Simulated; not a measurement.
## What settings do to one calculation: Sb started on a C site in diamond, 54 atoms, charge +1

unnamed code (PAW, plane waves), atoms fixed. The base input:

```yaml
crystal:
  lattice:
    - [0.000000, 5.330704, 5.330704]
    - [5.330704, 0.000000, 5.330704]
    - [5.330704, 5.330704, 0.000000]
  atoms:
    - { symbol: C, position: [0.983580, 0.022823, 0.008223] }
    - { symbol: C, position: [0.634667, 0.032528, 0.983490] }
    - { symbol: C, position: [0.004592, 0.651910, 0.994845] }
    - { symbol: C, position: [0.995531, 0.024422, 0.656049] }
    - { symbol: C, position: [0.326018, 0.338884, 0.354620] }
    - { symbol: C, position: [0.680269, 0.668055, 0.981209] }
    - { symbol: C, position: [0.618562, 0.028424, 0.706986] }
    - { symbol: C, position: [0.001186, 0.687056, 0.661495] }
    - { symbol: C, position: [0.675415, 0.658608, 0.690409] }
    - { symbol: C, position: [0.082730, 0.084493, 0.087819] }
    - { symbol: C, position: [0.741667, 0.108449, 0.073827] }
    - { symbol: C, position: [0.068046, 0.757439, 0.076300] }
    - { symbol: C, position: [0.086300, 0.066500, 0.735985] }
    - { symbol: C, position: [0.766412, 0.741559, 0.065729] }
    - { symbol: C, position: [0.773886, 0.061029, 0.753719] }
    - { symbol: C, position: [0.071950, 0.753348, 0.736412] }
    - { symbol: C, position: [0.728710, 0.777950, 0.742106] }
    - { symbol: C, position: [0.001815, 0.992880, 0.337420] }
    - { symbol: C, position: [0.306433, 0.357312, 0.993921] }
    - { symbol: C, position: [0.673106, 0.996532, 0.321689] }
    - { symbol: C, position: [0.980967, 0.666127, 0.323955] }
    - { symbol: C, position: [0.338273, 0.321949, 0.683116] }
    - { symbol: C, position: [0.636663, 0.656821, 0.348643] }
    - { symbol: C, position: [0.128440, 0.082768, 0.392701] }
    - { symbol: C, position: [0.387991, 0.417964, 0.096159] }
    - { symbol: C, position: [0.745544, 0.110312, 0.390457] }
    - { symbol: C, position: [0.086015, 0.759236, 0.413882] }
    - { symbol: C, position: [0.429196, 0.426865, 0.743129] }
    - { symbol: C, position: [0.746070, 0.739569, 0.434373] }
    - { symbol: C, position: [0.987758, 0.334312, 0.989280] }
    - { symbol: C, position: [0.367081, 0.991205, 0.300309] }
    - { symbol: C, position: [0.627456, 0.342268, 0.022349] }
    - { symbol: C, position: [0.003732, 0.321823, 0.660599] }
    - { symbol: C, position: [0.324386, 0.672059, 0.322168] }
    - { symbol: C, position: [0.669060, 0.344907, 0.637405] }
    - { symbol: C, position: [0.070595, 0.394226, 0.109948] }
    - { symbol: C, position: [0.386898, 0.111328, 0.442777] }
    - { symbol: C, position: [0.733441, 0.416470, 0.114992] }
    - { symbol: C, position: [0.052327, 0.420735, 0.770215] }
    - { symbol: C, position: [0.456018, 0.726249, 0.394444] }
    - { symbol: C, position: [0.741998, 0.402155, 0.763086] }
    - { symbol: C, position: [0.323175, 0.007387, 0.013982] }
    - { symbol: C, position: [0.986276, 0.359955, 0.332210] }
    - { symbol: C, position: [0.328258, 0.676922, 0.978538] }
    - { symbol: C, position: [0.352065, 0.003909, 0.650335] }
    - { symbol: C, position: [0.650612, 0.350598, 0.325513] }
    - { symbol: C, position: [0.340846, 0.679188, 0.651771] }
    - { symbol: C, position: [0.429886, 0.071783, 0.084680] }
    - { symbol: C, position: [0.084605, 0.416539, 0.403518] }
    - { symbol: C, position: [0.413993, 0.742289, 0.112724] }
    - { symbol: C, position: [0.428385, 0.064070, 0.734079] }
    - { symbol: C, position: [0.741108, 0.429473, 0.415096] }
    - { symbol: C, position: [0.427777, 0.722375, 0.760220] }
    - { symbol: Sb, position: [0.413904, 0.418575, 0.406194] }
  symmetry: { detect: false }
kpoints:
  mp_grid: { grid: [1, 1, 1], shift: [0.25, 0.25, 0.25] }
hamiltonian:
  xc: pbesol
total_charge: 1
scf:
  occupations: { method: fermi_dirac, width: 0.01 }
output:
  forces: true
  eigenvalues: true
  populations: true
  charged_corrections: { epsilon: 5.7 }
  eigenstates: { kpoints: [[0.25, 0.25, 0.25]], e_range: [-6.0, 6.0], localisation: true }
```

Command:

```sh
dft run in.yaml --threads 8 --pin off --max-ram 13300MiB --runs-dir r --events-out ev --progress --plain
```

It converged in 7 iterations and 9.7 s of wall time on 8 threads of a Neoverse-N1 processor, on a host shared with other runs; peak host memory 0.73 GiB; largest force component 45.77 eV/Å. The cutoff was the default, 420 eV. The base isn't a converged reference: it has few k points, and its atoms are unrelaxed, some of them close together, so close that their PAW spheres overlap, which can drive the changes below. Each run below changes the keys shown and caps the iterations.

```csv
run,changed,ending,iterations,free energy less the base (meV per atom),rms change of forces (eV/Å),change of pressure (GPa),"wall time (s, shared host)"
1,"mixing beta 0.1, width 0.2 eV, max_iter 80",converged,9,-0.5,0.050,–,6.1 CPU
2,"n_extra_bands 4, xc pbe, max_iter 60",converged,8,other zero,0.136,–,3.1 CPU
3,"ecutwfc 180 eV, max_iter 100",converged,8,2914.0,1.686,–,2.2 CPU
4,"mixing algorithm linear, max_iter 90",refused,–,–,–,–,–
5,"accuracy low (cutoff and grids as in the base), max_iter 100",converged,7,0.0,0.000,–,5.2 CPU
6,"occupations fixed, ecutrho_ratio 2, max_iter 60",converged,8,-1.7,0.004,–,3.3 CPU
```

«Other zero»: another functional, charge or dispersion term moves the zero of energy, so the difference says nothing of accuracy.

Question: Which changes leave the result alone, and which of the same physical model moves the forces most?

Answer: The forces move by under 0.002 eV/Å in run 5. Run 3 (ecutwfc 180 eV, max_iter 100) moves them most among the runs with the same functional, charge and dispersion term, by 1.686 eV/Å.

Question: Why did some runs give no result?

Answer: - run 4: YAML parse error: error: line 70 column 24: unknown variant `linear`, expected one of auto, anderson, broyden, msr1
